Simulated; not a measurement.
MoSSe (Janus 1T monolayer) was relaxed with 5 functionals in a PAW code, cell and atoms free, the symmetry of the start kept (meshes: PBE 6×6×1, r2SCAN 12×12×1, PBEsol 12×12×1, LDA 12×12×1, HSE06 6×6×1). These are computed values for a spin-unpolarised cell that may be hypothetical; none is a measurement.

The PBEsol result:
```xyz
3
Lattice="3.1599 0.0000 0.0000 -1.5799 2.7365 0.0000 0.0000 0.0000 30.2914" Properties=species:S:1:pos:R:3 pbc="T T F"
Mo    0.0000    0.0000    9.0786
S     0.0000    1.8243   10.6291
Se    1.5799    0.9122    7.2922
```
The sheet repeats along a and b alone.

The sheet's in-plane cell has a = 3.160 Å, b = 3.160 Å (γ = 120.0°), and its outermost atoms lie 3.34 Å apart along the normal. Mo is surrounded by 3 S at 2.39 Å and 3 Se at 2.55 Å; S is surrounded by 3 Mo at 2.39 Å; Se is surrounded by 3 Mo at 2.55 Å.

Question: Order the functionals by the relaxed area, smallest first.
A. LDA
B. HSE06
C. PBE
D. r2SCAN
E. PBEsol

Answer: A (2.84 Å²/atom), E (2.88 Å²/atom), B (2.93 Å²/atom), C (3.00 Å²/atom), D (3.05 Å²/atom).

Question: How does the cell change with r2SCAN?

Answer: a = 3.253 Å; the area differs by +6.0 % from PBEsol's. Mo has 3 S at 2.41 Å and 3 Se at 2.56 Å; S has 3 Mo at 2.41 Å; Se has 3 Mo at 2.56 Å.

Question: What lattice does PBE give?

Answer: a = 3.223 Å; the area differs by +4.0 % from PBEsol's. Mo is surrounded by 3 S at 2.42 Å and 3 Se at 2.57 Å; S is surrounded by 3 Mo at 2.42 Å; Se is surrounded by 3 Mo at 2.57 Å.

Question: Held at the r2SCAN cell, what mean stress do LDA and PBE find, and does its sign point to their own minimum?

Answer: Not in every case. LDA -4.47 N/m, and its relaxed area is -7.1 % from r2SCAN's; PBE +0.08 N/m, and its relaxed area is -1.8 % from r2SCAN's. Compression counts positive, so a positive stress asks for a larger cell. For PBE the signs differ: the stress is read with the atoms held, and they move too when that functional relaxes the cell.

The cell is metallic with PBE, r2SCAN, PBEsol, HSE06, and these meshes limit the relaxed cells of a metal.
